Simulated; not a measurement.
Level of theory: DFT PBE, scalar-relativistic, plane waves, PAW. All cells share a 420 eV cutoff and Γ-centred k meshes spaced at most about 0.3 Å⁻¹ (about 0.25 or finer for metals, 2π included). No spin polarisation.

These are static total energies at zero pressure.

Question: Order these relaxed structures of NaSc by energy, lowest first, with the energy over the lowest of them.
A.

```xyz
4
Lattice="0.0000 3.8596 3.8596 3.8596 0.0000 3.8596 3.8596 3.8596 0.0000" Properties=species:S:1:pos:R:3 pbc="T T T"
Na    3.8596    3.8596    3.8596
Na    5.7894    5.7894    5.7894
Sc    0.0000    0.0000    0.0000
Sc    1.9298    1.9298    1.9298
```

B.

```xyz
2
Lattice="3.2619 0.0000 0.0000 -1.6310 2.8249 0.0000 0.0000 0.0000 6.0977" Properties=species:S:1:pos:R:3 pbc="T T T"
Na    0.0000    0.0000    3.0489
Sc    0.0000    1.8833    0.0000
```

C.

```xyz
8
Lattice="6.1099 0.0000 0.0000 0.0000 6.1099 0.0000 0.0000 0.0000 6.1099" Properties=species:S:1:pos:R:3 pbc="T T T"
Na    0.9507    0.9507    0.9507
Na    2.1042    5.1592    4.0057
Na    4.0057    2.1042    5.1592
Na    5.1592    4.0057    2.1042
Sc    5.1901    5.1901    5.1901
Sc    3.9748    0.9198    2.1351
Sc    2.1351    3.9748    0.9198
Sc    0.9198    2.1351    3.9748
```

Answer: B (0 meV/atom), A (193 meV/atom), C (253 meV/atom). Forms: B P-6m2; A NaTl (B32) type, Fd-3m; C FeSi (B20) type, P2_13. Counting all near atoms (those within 1.25 times the shortest distance at each site; a plus sign parts nearer from farther groups): B has Na 12, Sc 12; A has Na 8+6, Sc 8+6; C has Na 7+6, Sc 7+6. All come from invented guesses. Shaken at random and relaxed again, B came back. Even the lowest of the cells shown lies +0.36 eV/atom against the elements.

Cells without such a test can be saddle points. Some candidate types were left out of the draw beforehand, so a known form may be missing.
